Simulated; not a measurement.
Theory: DFT PBE, scalar-relativistic, plane waves, PAW. Cutoff 420 eV, Γ-centred meshes of about 0.25 Å⁻¹ or finer for metals and 0.3 Å⁻¹ for insulators (2π included), Gaussian smearing. These runs have no spin polarisation.

These are static total energies at zero pressure.

Compare these two cells of Zr2NbTe4, each relaxed at this level.

A.

```cif
data_structure
_symmetry_space_group_name_H-M 'P-3m1'
_symmetry_Int_Tables_number 164
_cell_length_a 3.7834
_cell_length_b 3.7834
_cell_length_c 14.7788
_cell_angle_alpha 90.000
_cell_angle_beta 90.000
_cell_angle_gamma 120.000
_cell_volume 183.20
loop_
_atom_site_label
_atom_site_type_symbol
_atom_site_symmetry_multiplicity
_atom_site_Wyckoff_symbol
_atom_site_fract_x
_atom_site_fract_y
_atom_site_fract_z
_atom_site_occupancy
Zr1 Zr 2 c 0.00000 0.00000 0.74180 1
Nb1 Nb 1 a 0.00000 0.00000 0.00000 1
Te1 Te 2 d 0.33333 0.66667 0.61499 1
Te2 Te 2 d 0.66667 0.33333 0.87650 1
```

B.

```cif
data_structure
_symmetry_space_group_name_H-M 'P2_1/m'
_symmetry_Int_Tables_number 11
_cell_length_a 10.7689
_cell_length_b 3.8583
_cell_length_c 11.1446
_cell_angle_alpha 90.000
_cell_angle_beta 118.688
_cell_angle_gamma 90.000
_cell_volume 406.22
loop_
_atom_site_label
_atom_site_type_symbol
_atom_site_symmetry_multiplicity
_atom_site_Wyckoff_symbol
_atom_site_fract_x
_atom_site_fract_y
_atom_site_fract_z
_atom_site_occupancy
Zr1 Zr 2 e 0.12496 0.25000 0.63344 1
Zr2 Zr 2 e 0.48654 0.75000 0.12249 1
Nb1 Nb 2 e 0.61332 0.75000 0.50645 1
Te1 Te 2 e 0.06679 0.25000 0.35114 1
Te2 Te 2 e 0.33487 0.75000 0.29132 1
Te3 Te 2 e 0.71865 0.75000 0.05923 1
Te4 Te 2 e 0.34210 0.75000 0.66492 1
```

Question: Which would you expect to be lower, and how large is the difference?

Answer: B is lower, by 132 meV/atom. A has space group P-3m1 (No. 164), 26.2 Å³/atom and no gap on its mesh; B has space group P2_1/m (No. 11), 29.0 Å³/atom and no gap. Counting Te atoms around Nb and Zr (those within 1.25 times the shortest such distance or 1.15 times the sum of covalent radii, 1.27 where that leaves under three), A and B both have Zr 6, Nb 6. Both come from trial cells of a structure search.

No dispersion correction is applied, so the spacing and binding between layers, chains or molecules are poorly described (P-3m1), and this can change margins and order among such cells. Spin–orbit coupling, which can matter for Te, is left out. Trial moments fell under 0.15 μB along the way in P-3m1; another start might hold them. Cells relaxed within their symmetry can be saddle points.

Wall times, where recorded: PBE single point (7 atoms), 28 s; PBE cell relaxation (2 runs, 7 to 14 atoms), 88 s to 17 min each. They ran on one thread of AMD EPYC 7R43 (Zen 3). Launch command: `dft run input.yaml --threads 1 --pin off --max-ram 2560MiB --backend cpu --events-out ev --progress --plain --runs-dir out`. The times give a sense of scale, and aren't a controlled comparison. The hosts were shared with other jobs. The program was a development build.
